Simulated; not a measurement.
input.yaml

```yaml
crystal:
  lattice:
    - [0.0, 3.0364063928, 3.0364063928]
    - [3.0364063928, 0.0, 3.0364063928]
    - [3.0364063928, 3.0364063928, 0.0]
  atoms:
    - { symbol: Au, position: [0.125, 0.125, 0.125] }
    - { symbol: Au, position: [0.875, 0.875, 0.875] }
hamiltonian:
  xc: r2scan
  pseudopotentials:
    kind: paw_fr
    paw:
      Au: "pseudopotentials/Au.paw"
basis:
  ecutwfc: 500
  fft_grid_basis: typed
kpoints:
  mp_grid: { grid: [9, 9, 9], shift: [0, 0, 0] }
magnetization:
  noncollinear: true
  spin_orbit: true
scf:
  occupations: { method: fermi_dirac, width: 0.1 }
output:
  write_density: true
  write_potential: true
  elf: true
  volumetric_format: npy
```

Output

```
Engine: dft, x86_64-unknown-linux-gnu
Pseudopotentials: kind: paw_fr
Pseudopotential: Au, paw_fr, valence charge 19, recommended cutoff 500 eV (meta_gga) 
Functional definition: r2SCAN
  parameter k0 = 0.174
  parameter k1 = 0.065
  parameter a1 = 4.9479
  exchange = r2scan_x(k0 = k0, k1 = k1, a1 = a1)
  correlation = r2scan_c
non-collinear run that drives no moment, with spin-orbit: no starting moment large enough to seed its density (crystal.atoms[].spin), no starting occupations that ask for one, no magnetisation constraint and no magnetic field, so the semilocal B_xc is pinned to zero
Crystal: 2 atoms, lattice volume = 55.990 Å³
Basis set: ecut = 500 eV, 1411 PW (Γ), exchange–correlation on 128×128×128 points (64 copies of the dense FFT grid, shifted against one another)
Bands: 46, of which v1, the nominal top of the filled ones, is band 38 counted from 1 (37 counted from 0)
Symmetry: 48 space group operations + 48 with time reversal
Magnetic group: BNS 227.129 (UNI 1631), of the structure as read, at distance tolerance 3.8e-5 Å
k-points: 35 of 729
Projection manifold: j_resolved (fully-relativistic pseudo-atomic orbitals)
Non-local potential: Au, projectors of the file, l = 0: 3, l = 1: 4, l = 2: 4, l = 3: 2
PAW form: soft (Blöchl's): semilocal exchange-correlation on the pseudo side does not see the compensation charge
PAW frozen core: Au, regenerated for the run's functional (the file was generated under x = pbe(κ = 0.804, μ = 0.2195149727645171), c = pbe(β = 0.06672455060314922))
PAW one-centre angular grid: Au, 590 points (default); XC on 160 Gauss nodes
Initial density: superposition of atomic densities (chi_scale 0.1, normalization cell)
Initial wavefunctions: pseudopotential atomic-orbital guess
Functional: x = r2scan, c = r2scan; τ floored in thin density (d = 2e-4 eV/Å³)
iter 1 solved again at ethr=2.02e-3 eV; its pass at ethr=3.10e-3 eV (dr2=7.67e-1 eV) is discarded
SCF iter   1: F=—  HF=-26275.601923 eV  |F-HF|=—  |Δ(HF+E_count)|=         —  Δρ=3.62e-2  dr2=8.46e-1  dr2_τ=5.91e-3  dr2_m=0.00e0 (ungated)  ethr=2.02e-3  |M|=0.00e0 ∫|m|=0.00e0 μB  |m|>n=0.0e0 m-floor=0.0e0 τ_xc=0.0e0  β_m=0.30  ⟨swp⟩=1.2  Hψ=4803  notcnv=0
SCF iter   2: F=—  HF=-26275.425830 eV  |F-HF|=—  |Δ(HF+E_count)|=   1.76e-1  Δρ=1.28e-2  dr2=5.85e-2  dr2_τ=5.68e-3  dr2_m=0.00e0 (ungated)  ethr=2.02e-3  |M|=0.00e0 ∫|m|=0.00e0 μB  |m|>n=0.0e0 m-floor=0.0e0 τ_xc=0.0e0  β_m=0.34  ⟨swp⟩=2.1  Hψ=1316  notcnv=0
SCF iter   3: F=—  HF=-26275.443844 eV  |F-HF|=—  |Δ(HF+E_count)|=   1.80e-2  Δρ=7.27e-3  dr2=1.42e-2  dr2_τ=2.56e-4  dr2_m=0.00e0 (ungated)  ethr=1.54e-4  |M|=0.00e0 ∫|m|=0.00e0 μB  |m|>n=0.0e0 m-floor=0.0e0 τ_xc=0.0e0  β_m=0.60  ⟨swp⟩=2.1  Hψ=1086  notcnv=0  defer=46
SCF iter   4: F=—  HF=-26275.452149 eV  |F-HF|=—  |Δ(HF+E_count)|=   8.30e-3  Δρ=1.37e-3  dr2=1.23e-3  dr2_τ=1.99e-5  dr2_m=0.00e0 (ungated)  ethr=3.73e-5  |M|=0.00e0 ∫|m|=0.00e0 μB  |m|>n=0.0e0 m-floor=0.0e0 τ_xc=0.0e0  β_m=0.69  ⟨swp⟩=2.0  Hψ=1150  notcnv=0  defer=46
SCF iter   5: F=—  HF=-26275.451837 eV  |F-HF|=—  |Δ(HF+E_count)|=   3.12e-4  Δρ=1.47e-4  dr2=4.55e-6  dr2_τ=2.90e-7  dr2_m=0.00e0 (ungated)  ethr=3.23e-6  |M|=0.00e0 ∫|m|=0.00e0 μB  |m|>n=0.0e0 m-floor=0.0e0 τ_xc=0.0e0  β_m=0.85  ⟨swp⟩=2.0  Hψ=1176  notcnv=0  defer=46
SCF iter   6: F=—  HF=-26275.451924 eV  |F-HF|=—  |Δ(HF+E_count)|=   8.72e-5  Δρ=2.79e-5  dr2=7.14e-7  dr2_τ=1.01e-8  dr2_m=0.00e0 (ungated)  ethr=1.20e-8  |M|=0.00e0 ∫|m|=0.00e0 μB  |m|>n=0.0e0 m-floor=0.0e0 τ_xc=0.0e0  β_m=0.74  ⟨swp⟩=2.0  Hψ=1387  notcnv=0  defer=46
SCF iter   7: F=-26275.451924 eV  HF=-26275.451924 eV  |F-HF|=1.12e-9  |Δ(HF+E_count)|=   1.98e-7  Δρ=4.64e-6  dr2=6.63e-9  dr2_τ=3.63e-10  dr2_m=0.00e0 (ungated)  ethr=2.63e-10  |M|=0.00e0 ∫|m|=0.00e0 μB  |m|>n=0.0e0 m-floor=0.0e0 τ_xc=0.0e0  ⟨swp⟩=5.1  Hψ=2701  notcnv=0
SCF 1 converged in 7 iterations: F = -26275.451924 eV  dr2 = 6.63e-9
SCF converged after 7 iterations
Magnetization: |M| = 0.0000 μB,  M = (+0.0000, +0.0000, +0.0000) μB
Absolute magnetization: 0.0000 μB (∫|m|)
  site 0: m = (+0.0000, +0.0000, +0.0000) μB, |m| = 0.0000 μB  (R = 1.08 Å)
  site 1: m = (+0.0000, +0.0000, +0.0000) μB, |m| = 0.0000 μB  (R = 1.08 Å)
Free energy (F): -26275.451924 eV
Harris-Foulkes:  -26275.451924 eV  (|F-HF|=1.12e-9)
Internal energy: -26275.428334 eV  (E = F + TS)
E sigma→0 (E₀):  -26275.440129 eV
Entropy (-TS):   -0.023590 eV (-11.795 meV/atom)
Fermi energy:    9.859280 eV
--- Per-component energies (eV) ---
  E_band       = -830.194693
  E_kinetic    = 1210.621630
  E_local      = -5485.227203  (includes V_loc(G=0)·N_el)
  E_nonlocal   = 124.727193
  E_hartree    = 2314.568840
  E_xc         = -434.662323
  E_vxc        = -612.286801  (∫ρ·V_xc dr)
  E_paw        = -19394.020471  (= ΣΔE_a)
  E_vpaw       = -739.709414  (= ΣTr[D̂ρ^β])
  E_aug_tail   = 0.001386  (compensation charges beyond the density's cutoff)
  E_vtau       = 42.539783  (kinetic-family band-sum trace: ∫τ·v_τ [+ j·A + Jᵃ·Aᵃ] dr)
  E_ewald      = -4611.049694
  E_core_change = -0.387693  (= ΣΔE_core)
  E_smearing   = -0.023590  (= −TS)
  E_closure    = 0.000000  (closes the sum)
  Σ components = -26275.451924   (vs F -26275.451924, Δ=0.00e0)
--- Band table (eV; the first three rows and the last of 35) ---
  k-point 0: bands = ["-96.6870", "-96.6870", "-96.6507", "-96.6507", "-59.7389", "-59.7389", "-59.6374", "-59.6374", "-43.5046", "-43.5046", "-43.5046", "-43.5046", "-43.2594", "-43.2594", "-43.2594", "-43.2594", "3.4936", "3.4936", "4.8839", "4.8839", "4.8839", "4.8839", "5.0184", "5.0184", "5.0184", "5.0184", "5.7298", "5.7298", "7.2610", "7.2610", "7.2610", "7.2610", "7.7519", "7.7519", "8.4844", "8.4844", "8.4844", "8.4844", "18.3328", "18.3328", "18.9559", "18.9559", "19.9642", "19.9642", "20.3433", "20.3433"]
  k-point 1: bands = ["-96.6862", "-96.6862", "-96.6516", "-96.6516", "-59.7367", "-59.7367", "-59.6397", "-59.6397", "-43.5073", "-43.5073", "-43.4975", "-43.4975", "-43.2666", "-43.2666", "-43.2566", "-43.2566", "3.6407", "3.6407", "4.8195", "4.8195", "4.8762", "4.8762", "5.0012", "5.0012", "5.1022", "5.1022", "5.8109", "5.8109", "7.2062", "7.2062", "7.2726", "7.2726", "7.7305", "7.7305", "8.4842", "8.4842", "8.4981", "8.4981", "16.8520", "16.8520", "18.3985", "18.3985", "19.1825", "19.1825", "19.7027", "19.7027"]
  k-point 2: bands = ["-96.6839", "-96.6839", "-96.6538", "-96.6538", "-59.7305", "-59.7305", "-59.6461", "-59.6461", "-43.5139", "-43.5139", "-43.4772", "-43.4772", "-43.2873", "-43.2873", "-43.2500", "-43.2500", "4.0237", "4.0237", "4.7722", "4.7722", "4.8927", "4.8927", "4.9668", "4.9668", "5.1862", "5.1862", "5.9716", "5.9716", "7.1338", "7.1338", "7.3236", "7.3236", "7.7239", "7.7239", "8.4768", "8.4768", "8.5030", "8.5030", "14.3485", "14.3485", "17.4205", "17.4205", "18.7208", "18.7208", "18.9523", "18.9523"]
  k-point 34: bands = ["-96.6713", "-96.6713", "-96.6665", "-96.6665", "-59.6953", "-59.6953", "-59.6818", "-59.6818", "-43.5175", "-43.5175", "-43.3968", "-43.3968", "-43.3684", "-43.3684", "-43.2469", "-43.2469", "4.5829", "4.5829", "4.7013", "4.7013", "4.9096", "4.9096", "5.1506", "5.1506", "6.0908", "6.0908", "6.5307", "6.5307", "6.8024", "6.8024", "7.0096", "7.0096", "8.5404", "8.5404", "8.8801", "8.8801", "9.6767", "9.6767", "10.5210", "10.5210", "12.4674", "12.4674", "13.4155", "13.4155", "20.9934", "20.9934"]
```

Command:

```sh
dft run input.yaml --threads 1 --pin off --max-ram 3584MiB --backend cpu --events-out ev --progress --plain --runs-dir out
```

On 1 thread of Intel(R) Xeon(R) Platinum 8259CL CPU @ 2.50GHz (Skylake/Cascade Lake) (shared host) this took about 51 s of wall time and 51 s of CPU time.
